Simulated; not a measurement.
Level of theory: DFT PBE, scalar-relativistic, plane waves, PAW. Several structures of CuRu2 were relaxed, and the powder pattern of one of them was computed from 10° to 70° in 2θ (λ = 1.5406 Å; lines under 1 % are left out).

Cu Kα1 powder pattern (kinematic, no thermal factors).
2θ (°) (relative intensity): 13.23 (11), 26.63 (6), 38.86 (94), 40.42 (64), 41.22 (100), 47.73 (81), 57.32 (57), 69.25 (15)

Question: Which structure gives it?
A.

```
Cu Ru
1.0
     0.00000    3.54971    3.54971
     3.54971    0.00000    3.54971
     3.54971    3.54971    0.00000
Cu Ru
2 4
Direct
  0.50000 0.50000 0.50000
  0.75000 0.75000 0.75000
  0.12500 0.12500 0.12500
  0.62500 0.12500 0.12500
  0.12500 0.62500 0.12500
  0.12500 0.12500 0.62500
```

B.

```
Cu Ru
1.0
     4.29584    0.00000    0.00000
    -2.14792    3.72031    0.00000
     0.00000    0.00000    2.58447
Cu Ru
1 2
Cartesian
  0.0000 0.0000 0.0000
  0.0000 2.4802 1.2922
  2.1479 1.2401 1.2922
```

C.

```
Cu Ru
1.0
    -3.00418    3.00418    2.24191
     3.00418   -3.00418    2.24191
     3.00418    3.00418   -2.24191
Cu Ru
2 4
Cartesian
  0.0000 0.0000 3.3629
  0.0000 0.0000 1.1210
  3.8610 0.8569 0.0000
  2.1473 0.8569 2.2419
  -0.8569 2.1473 2.2419
  0.8569 2.1473 0.0000
```

D.

```
Cu Ru
1.0
     2.67392    0.00000    0.00000
    -1.33696    2.31568    0.00000
     0.00000    0.00000    6.68872
Cu Ru
1 2
Direct
  0.00000 0.00000 0.00000
  0.33333 0.66667 0.67231
  0.33333 0.66667 0.32770
```

Answer: D. Its strongest line, at 2θ = 41.22°, has d = λ/(2 sin θ) = 2.188 Å and is the (1 0 1) reflection of the conventional P-6m2 cell with a = 2.674 Å, c = 6.689 Å. The others have their strongest lines at 42.2° (A); 42.0° (B); 39.0° (C).

The cells needn't be stable.
